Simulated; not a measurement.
Cu Kα1 powder pattern (kinematic, no thermal factors).
```
2θ (°)  relative intensity
 21.03                  27
 29.91                 100
 36.85                   1
 42.81                  33
 48.17                  13
 53.10                  42
 62.15                  21
 66.39                   6
 70.49                  19
 78.42                   7
 82.29                   3
 86.13                  23
```

The pattern is computed from a structure relaxed with the program, DFT PBE, scalar-relativistic, plane waves, PAW. No spin polarisation. Its elements are Br, F, Hf.

Task: Give the structure.

Result: HfBrF$_{3}$.
Space group Pm-3m (No. 221). a = 4.221 Å, b = 4.221 Å, c = 4.221 Å, α = 90.00°, β = 90.00°, γ = 90.00°
```csv
atom,site,symmetry,x,y,z
Hf,1a,m-3m,0.0000,0.0000,0.0000
Br,1b,m-3m,0.5000,0.5000,0.5000
F,3d,4/mm.m,0.0000,0.0000,0.5000
```

A pattern alone doesn't exclude other cells with like lines; this is the one computed.

Another cell of HfBrF3 relaxed alike, in R3m, lies 178 meV/atom lower, so this cell isn't the stable form at this level.

The structure comes from a generated guess; another structure or a mixture of phases may lie lower.

Wall times with 5 atoms in the input, where recorded: PBE cell relaxation (2 runs), 11 to 21 s each; PBE single point, 26 s. They ran on one thread of Intel Xeon Platinum 8488C (Sapphire Rapids). Each time covers all that its run computed. The hosts were shared, so the times are rough. The program was a development build.
